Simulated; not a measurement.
## Convergence notes, G0W0 on TlF (zincblende)

TlF (zincblende), relaxed with r2SCAN; one-shot G0W0 without spin-orbit coupling. These are computed values for a spin-unpolarised cell that may be hypothetical; none is a measurement.

Space group F-43m (No. 216). a = 6.026 Å, b = 6.026 Å, c = 6.026 Å, α = 90.00°, β = 90.00°, γ = 90.00°

| atom | site | symmetry | x | y | z |
| --- | --- | --- | --- | --- | --- |
| Tl | 4a | -43m | 0.0000 | 0.0000 | 0.0000 |
| F | 4d | -43m | 0.2500 | 0.2500 | 0.7500 |

Gaps are read over the mesh points alone. G0W0 here is at a finite number of bands, screening cutoff and k mesh, not at the basis limit.
```csv
start,potentials,frequency model,mesh,empty bands,screening cutoff (eV),Kohn-Sham gap (eV),G0W0 gap (eV)
PBE,PAW,contour deformation,6×6×6,124,100,3.02,4.47
PBE,PAW,contour deformation,6×6×6,299,180,3.02,4.65
PBE,PAW,contour deformation,6×6×6,581,260,3.02,4.75
HSE06,PAW,contour deformation,6×6×6,299,180,3.93,5.23
r2SCAN,PAW,contour deformation,6×6×6,299,180,3.31,4.84
PBE0,PAW,contour deformation,6×6×6,299,180,4.63,5.47
PBE,PAW,Godby-Needs pole,6×6×6,299,180,3.02,4.56
PBE,PAW,contour deformation,8×8×8,88,80,3.02,4.46
PBE,norm-conserving,contour deformation,6×6×6,299,180,3.02,4.62
```

The quasiparticle gap on this mesh is 4.75 eV (k = (1/6, -1/2, -1/3) to X), against 3.02 eV from PBE: +1.73 eV. Renormalisation factors Z lie between 0.66 and 0.83.

Raising bands and cutoff together moves the gap by +0.18 eV (100 to 180 eV), then +0.10 eV (180 to 260 eV); the last step is still large, so the basis limit isn't reached. Starting from HSE06 (3.93 eV against PBE's 3.02 eV) gives 5.23 eV, +0.58 eV from G0W0@PBE at the same screening cutoff. Starting from r2SCAN (3.31 eV against PBE's 3.02 eV) gives 4.84 eV, +0.19 eV from G0W0@PBE at the same screening cutoff. Starting from PBE0 (4.63 eV against PBE's 3.02 eV) gives 5.47 eV, +0.82 eV from G0W0@PBE at the same screening cutoff. The Godby-Needs plasmon pole differs from contour deformation by -0.09 eV. Norm-conserving potentials (wave cutoff 1320 eV against 420 eV) shift the quasiparticle gap by -0.03 eV and the PBE gap by 0.00 eV. r2SCAN runs take a wave cutoff of 500 eV.

Coordinates of k points refer to the reciprocal vectors of the primitive cell of the runs.

With a shallow d shell on the cation, G0W0 converges slowly in bands and cutoff, so these values are in doubt.

Time and hardware: 9 timed runs behind this (inputs of 2 atoms) took 28 to 98 s of wall time each (median 42 s), on one NVIDIA H100 GPU, with 2 threads of AMD EPYC 7R13 (Zen 3). The hosts were shared, and the program was a development build.
